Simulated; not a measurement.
Input

```yaml
crystal:
  lattice:
    - [3.5654884537, 0.0, 0.0]
    - [-1.7827442268, 3.0878035778, 0.0]
    - [0.0, 0.0, 5.8036855894]
  atoms:
    - { symbol: Tm, position: [0.3333333333, 0.6666666667, 0.25], spin: 1.182 }
    - { symbol: Tm, position: [0.6666666667, 0.3333333333, 0.75], spin: 1.182 }
hamiltonian:
  xc: pbe
  pseudopotentials:
    kind: paw
    paw:
      Tm: "pseudopotentials/Tm.paw"
basis:
  ecutwfc: 420
  fft_grid_basis: typed
kpoints:
  mp_grid: { grid: [13, 13, 7], shift: [0, 0, 0] }
magnetization:
  spin_polarized: true
scf:
  occupations: { method: fermi_dirac, width: 0.05 }
output:
  stress: true
```

Output

```
Warning: where this run starts from atoms, the 4f shell of Tm (site 0, from 0) starts with a moment of 1.50 μB, by Hund's first rule and in the place of the 1.18 μB that the deck gives it, the electrons of either spin spread evenly over its orbitals. The first iterations hold it so, then one of them chooses the order of the orbitals in the run's own bands; that SCF has its whole band count from the start. From atoms the spins of two such shells start parallel, and a state with them opposed can lie lower; the other sense is tried behind the close alone, where the run goes by scf.lower_state_search: standard or full and nothing bars that. To start from spheres of the given moment, with no order chosen, type scf.initial_density.shell_occupations: []
Warning: where this run starts from atoms, the 4f shell of Tm (site 1, from 0) starts with a moment of 1.50 μB, by Hund's first rule and in the place of the 1.18 μB that the deck gives it, the electrons of either spin spread evenly over its orbitals. The first iterations hold it so, then one of them chooses the order of the orbitals in the run's own bands; that SCF has its whole band count from the start. From atoms the spins of two such shells start parallel, and a state with them opposed can lie lower; the other sense is tried behind the close alone, where the run goes by scf.lower_state_search: standard or full and nothing bars that. To start from spheres of the given moment, with no order chosen, type scf.initial_density.shell_occupations: []
Engine: dft, x86_64-unknown-linux-gnu
Pseudopotentials: kind: paw
Pseudopotential: Tm, paw, valence charge 23, recommended cutoff 420 eV (normal) 
Functional definition: PBE
  parameter kappa = 0.804
  parameter beta = 0.06672455060314922
  exchange = pbe_x(kappa = kappa, mu = beta*pi^2/3)
  correlation = pbe_c(beta = beta)
Crystal: 2 atoms, lattice volume = 63.896 Å³
Basis set: ecut = 420 eV, 1237 PW (Γ)
Bands: 30, of which v1, the nominal top of the filled ones, is band 23 counted from 1 (22 counted from 0)
Symmetry: 24 space group operations
Space group: P63/mmc (ITA 194), of the structure as read, at distance tolerance 4.0e-5 Å
Magnetic group: BNS 194.263 (UNI 1493), of the structure as read, at distance tolerance 4.0e-5 Å
k-points: 84 of 1183
Non-local potential: Tm, projectors of the file, l = 0: 3, l = 1: 2, l = 2: 2, l = 3: 3
PAW form: soft (Blöchl's): semilocal exchange-correlation on the pseudo side does not see the compensation charge
PAW one-centre angular grid: Tm, 590 points (default); XC on 64 Gauss nodes
Initial density: superposition of atomic densities (chi_scale 0.1, normalization cell)
Initial wavefunctions: pseudopotential atomic-orbital guess
Functional: x = pbe(κ = 0.804, μ = 0.2195149727645171), c = pbe(β = 0.06672455060314922)
iter 1 solved again at ethr=8.42e-5 eV; its pass at ethr=3.10e-3 eV (dr2=3.87e-2 eV) is discarded
SCF iter   1: F=—  HF=-25822.920356 eV  |F-HF|=—  |Δ(HF+E_count)|=         —  Δρ=2.04e-2 (↑2.04e-2 ↓4.88e-3)  dr2=2.32e-1  dr2_m=6.50e-2  M=2.613 μB ∫|m|=2.816 μB  β_m=0.30  ethr=8.42e-5  ⟨swp⟩=2.1  Hψ=32480  notcnv=0
spin=Collinear: Kerker preconditioning applied to the charge; magnetization (m = ρ↑ − ρ↓) channel mixes plain (no charge-response kernel on spin).
SCF iter   2: F=—  HF=-25823.063864 eV  |F-HF|=—  |Δ(HF+E_count)|=   1.44e-1  Δρ=1.20e-2 (↑1.20e-2 ↓7.02e-3)  dr2=5.80e-2  dr2_m=4.61e-2  M=2.558 μB ∫|m|=2.801 μB  β_m=0.45  ethr=8.42e-5  ⟨swp⟩=3.6  Hψ=12859  notcnv=0
SCF iter   3: F=—  HF=-25823.000843 eV  |F-HF|=—  |Δ(HF+E_count)|=   6.30e-2  Δρ=7.67e-3 (↑7.67e-3 ↓4.07e-3)  dr2=3.12e-2  dr2_m=1.69e-2  M=2.484 μB ∫|m|=2.804 μB  β_m=0.56  ethr=8.42e-5  ⟨swp⟩=2.8  Hψ=10218  notcnv=0  defer=63
SCF iter   4: F=—  HF=-25823.164425 eV  |F-HF|=—  |Δ(HF+E_count)|=   1.64e-1  Δρ=6.38e-3 (↑1.54e-3 ↓6.38e-3)  dr2=1.83e-2  dr2_m=4.72e-3  M=2.360 μB ∫|m|=2.776 μB  β_m=0.78  ethr=6.78e-5  ⟨swp⟩=2.0  Hψ=8627  notcnv=0  defer=63
...
SCF iter  22: F=—  HF=-25823.131947 eV  |F-HF|=—  |Δ(HF+E_count)|=   1.42e-8  Δρ=1.82e-5 (↑6.96e-6 ↓1.82e-5)  dr2=2.32e-7  dr2_m=2.17e-8  M=2.265 μB ∫|m|=2.846 μB  β_m=0.71  ethr=1.44e-10  ⟨swp⟩=3.3  Hψ=46902  notcnv=0  defer=128
SCF iter  23: F=—  HF=-25823.131947 eV  |F-HF|=—  |Δ(HF+E_count)|=   1.58e-9  Δρ=7.29e-6 (↑1.30e-6 ↓7.29e-6)  dr2=1.39e-8  dr2_m=9.72e-9  M=2.265 μB ∫|m|=2.846 μB  β_m=0.85  ethr=1.44e-10  ⟨swp⟩=3.2  Hψ=44275  notcnv=0  defer=128
SCF iter  24: F=—  HF=-25823.131947 eV  |F-HF|=—  |Δ(HF+E_count)|=   8.74e-8  Δρ=3.06e-6 (↑6.10e-7 ↓3.06e-6)  dr2=4.98e-9  dr2_m=1.42e-9  M=2.265 μB ∫|m|=2.846 μB  β_m=0.93  ethr=3.03e-11  ⟨swp⟩=3.4  Hψ=45916  notcnv=0  defer=128
SCF iter  25: F=—  HF=-25823.131947 eV  |F-HF|=—  |Δ(HF+E_count)|=   2.29e-8  Δρ=1.65e-6 (↑5.09e-7 ↓1.65e-6)  dr2=1.12e-9  dr2_m=2.97e-10  M=2.265 μB ∫|m|=2.846 μB  β_m=0.96  ethr=1.08e-11  ⟨swp⟩=3.1  Hψ=49227  notcnv=0  defer=128
SCF iter  26: F=—  HF=-25823.131947 eV  |F-HF|=—  |Δ(HF+E_count)|=   1.16e-8  Δρ=1.52e-6 (↑3.25e-7 ↓1.52e-6)  dr2=1.33e-9  dr2_m=2.20e-10  M=2.265 μB ∫|m|=2.846 μB  β_m=0.98  ethr=2.43e-12  ⟨swp⟩=2.3  Hψ=38592  notcnv=0  defer=128
SCF iter  27: F=-25823.131947 eV  HF=-25823.131947 eV  |F-HF|=5.02e-9  |Δ(HF+E_count)|=   1.42e-8  Δρ=4.34e-6 (↑5.87e-7 ↓4.34e-6)  dr2=5.11e-9  dr2_m=2.39e-9  M=2.265 μB ∫|m|=2.846 μB  ethr=2.43e-12  ⟨swp⟩=4.0  Hψ=93829  notcnv=0
SCF 2 converged in 27 iterations: F = -25823.131947 eV  dr2 = 5.11e-9
SCF converged after 27 iterations
Magnetization: 2.2647 μB (24.1323 up, 21.8677 down)
Absolute magnetization: 2.8388 μB (∫|ρ↑−ρ↓|, with the PAW one-centre terms)
Spin contamination: 0.2510 ħ² per cell (⟨S²⟩ above its minimum at these occupations)
Per-site moments (μB) at R_I (Å): [(1.2130893643429317, 1.4676110547093897), (1.2130893643429317, 1.4676110547093897)]
Free energy (F): -25823.131947 eV
Harris-Foulkes:  -25823.131947 eV  (|F-HF|=5.02e-9)
Internal energy: -25822.973488 eV  (E = F + TS)
E sigma→0 (E₀):  -25823.052718 eV
Entropy (-TS):   -0.158458 eV (-79.229 meV/atom)
Fermi energy:    11.736033 eV
--- Per-component energies (eV) ---
  E_band       = 27.751134
  E_kinetic    = 708.124011
  E_local      = -12265.904531  (includes V_loc(G=0)·N_el)
  E_nonlocal   = 2981.469787
  E_hartree    = 5147.698804
  E_xc         = -333.327982
  E_vxc        = -392.204063  (∫ρ·V_xc dr)
  E_paw        = -15127.609727  (= ΣΔE_a)
  E_vpaw       = -1299.139519  (= ΣTr[D̂ρ^β])
  E_aug_tail   = -0.000035  (compensation charges beyond the density's cutoff)
  E_ewald      = -6933.423815
  E_smearing   = -0.158458  (= −TS)
  E_closure    = 0.000000  (closes the sum)
  Σ components = -25823.131947   (vs F -25823.131947, Δ=0.00e0)
--- Stress (GPa, compression-positive) ---
        1.635094      -0.035340      -0.027025
       -0.035340       1.675901       0.046808
       -0.027090       0.046921       2.014027
  P = ⅓ Tr σ = 1.7750 GPa (17.750 kbar)
--- Band table (eV; the first three rows and the last of 644) ---
  k-point 0 ↑: bands = ["-38.6860", "-38.6522", "-12.1940", "-11.7528", "-11.7516", "-11.6830", "-11.6794", "-11.6546", "6.5585", "9.8892", "10.1219", "10.1395", "10.1522", "10.1571", "10.1604", "10.2319", "10.5340", "10.5403", "10.6018", "10.6078", "10.6474", "10.6579", "10.6604", "10.6667", "12.6122", "14.5462", "14.5552", "14.5978", "15.2086", "15.2201"]
  k-point 1 ↑: bands = ["-38.6844", "-38.6539", "-12.1688", "-11.7493", "-11.7480", "-11.6920", "-11.6830", "-11.6773", "6.6952", "9.7067", "10.1183", "10.1342", "10.1408", "10.1598", "10.1632", "10.2284", "10.5287", "10.5376", "10.6082", "10.6094", "10.6484", "10.6514", "10.6629", "10.6717", "12.6397", "14.4532", "14.4885", "14.4973", "15.0981", "15.1090"]
  k-point 2 ↑: bands = ["-38.6797", "-38.6586", "-12.0976", "-11.7636", "-11.7393", "-11.7381", "-11.6937", "-11.6930", "7.0903", "9.1692", "10.1128", "10.1186", "10.1439", "10.1571", "10.1767", "10.2192", "10.5230", "10.5315", "10.6147", "10.6224", "10.6427", "10.6507", "10.6674", "10.6756", "12.7936", "14.0737", "14.4191", "14.4277", "14.8506", "14.8606"]
  k-point 321 ↓: bands = ["-38.1186", "-38.1087", "-11.8313", "-11.7470", "-11.5872", "-11.5229", "-11.4319", "-11.4130", "10.0364", "10.8136", "11.1350", "11.1601", "11.2183", "11.2292", "11.2614", "11.2760", "11.2875", "11.2903", "11.4394", "11.6319", "11.6592", "11.7032", "11.7737", "11.7904", "11.8961", "11.9995", "13.6372", "14.1553", "14.5666", "17.9677"]
```

The f occupation was not exhaustively searched.

Time and hardware: the PBE equation of state behind this (2 atoms in its input) took 96 s on 4 threads (processor not recorded). The program was a development build.
